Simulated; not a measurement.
# GaGeTe: properties at the relaxed cell

The task here is to estimate one member of a computed series from the others.

Computed with an electronic-structure code (DFT PBE+D3(BJ), scalar-relativistic, plane waves, PAW, unless a step's input says otherwise).

### The system as given

It takes space group P6_3mc (No. 186, hexagonal). The conventional cell has a = 4.071 Å, b = 4.071 Å, c = 23.014 Å, α = 90.00°, β = 90.00°, γ = 120.00°. Ga (site symmetry 3m) is surrounded by 1 Ge at 2.44 Å and 3 Te at 2.67 Å. Around Ge (site symmetry 3m) lie 1 Ga at 2.44 Å and 3 Ge at 2.48 Å. Around Te (site symmetry 3m) lie 3 Ga at 2.67 Å.

As a file:

```
Ga Ge Te
1.0
     4.07141    0.00000    0.00000
    -2.03571    3.52595    0.00000
     0.00000    0.00000   23.01431
Ga Ge Te
4 4 4
Direct
  0.00000 0.00000 0.12637
  0.00000 0.00000 0.62637
  0.33333 0.66667 0.37351
  0.66667 0.33333 0.87351
  0.00000 0.00000 0.23255
  0.00000 0.00000 0.73255
  0.33333 0.66667 0.26736
  0.66667 0.33333 0.76736
  0.33333 0.66667 0.57117
  0.66667 0.33333 0.07117
  0.33333 0.66667 0.92894
  0.66667 0.33333 0.42894
```

It is the result of an earlier relaxation at this level (volume 27.53 Å³/atom; gap on the mesh: none (metal)).

The first run:

File input.yaml:

```yaml
crystal:
  lattice:
    - [4.0714130029, 0.0, 0.0]
    - [-2.0357065014, 3.5259470898, 0.0]
    - [0.0, 0.0, 23.0143067349]
  atoms:
    - { symbol: Ga, position: [0.0, 0.0, 0.1263680594] }
    - { symbol: Ga, position: [0.0, 0.0, 0.6263680594] }
    - { symbol: Ga, position: [0.3333333333, 0.6666666667, 0.3735085463] }
    - { symbol: Ga, position: [0.6666666667, 0.3333333333, 0.8735085463] }
    - { symbol: Ge, position: [0.0, 0.0, 0.232553793] }
    - { symbol: Ge, position: [0.0, 0.0, 0.732553793] }
    - { symbol: Ge, position: [0.3333333333, 0.6666666667, 0.2673601539] }
    - { symbol: Ge, position: [0.6666666667, 0.3333333333, 0.7673601539] }
    - { symbol: Te, position: [0.3333333333, 0.6666666667, 0.5711657866] }
    - { symbol: Te, position: [0.6666666667, 0.3333333333, 0.0711657866] }
    - { symbol: Te, position: [0.3333333333, 0.6666666667, 0.9289436607] }
    - { symbol: Te, position: [0.6666666667, 0.3333333333, 0.4289436607] }
basis:
  ecutwfc: 420
kpoints:
  mp_grid: { grid: [12, 12, 2] }
hamiltonian:
  xc: pbesol
scf:
  occupations: { method: gaussian, width: 0.1 }
output:
  forces: true
  stress: true
  eigenvalues: true
relax:
  adjacent_minimum: "off"
  f_tol: 0.005
  max_steps: 50
  cell: { stress_tol: 0.05 }
```

On the command line:

```console
$ dft run input.yaml --threads 4 --pin off --max-ram 10240MiB --backend cpu --events-out ev --progress --plain --runs-dir out
```

Steps of the session up to this table: Relaxing with PBEsol; The cell under PBE; The cell under LDA; Relaxing with r2SCAN.

One of the session's tables, all rows but one given; the rest of the session is left out.

It belongs to the step «One structure, several functionals». 

```
functional  a (Å)  b (Å)   c (Å)  volume (Å³/atom)  gap on the mesh (eV)
PBE+D3(BJ)  4.071  4.071  23.014             27.53                  0.00
    PBEsol      ?      ?       ?                 ?                     ?
       PBE  4.119  4.119  25.201             30.86                  0.33
       LDA  4.016  4.016  22.723             26.45                  0.02
    r2SCAN  4.070  4.070  24.032             28.73                  0.61
```

Q: Estimate the row for PBEsol from the others.

The run gave: a (Å): 4.052; b (Å): 4.052; c (Å): 23.253; volume (Å³/atom): 27.55; gap on the mesh (eV): 0.10. In the column «a (Å)» it lies between LDA (4.016) and r2SCAN (4.070).

Layers here are held mostly by dispersion, which this level lacks, so their spacing and the stiffness across them are unreliable there.

Wall time of the runs with 12 atoms in the input, where recorded: PBEsol cell relaxation, 5.4 min; PBE+D3(BJ) cell relaxation, 6.7 min; LDA cell relaxation, 7.8 min; PBE cell relaxation, 11 min; r2SCAN cell relaxation, 13 min. They ran on 4 threads of Arm Neoverse V1. This isn't a like-for-like benchmark. The hosts were shared, so the times are rough. The program was a development build.
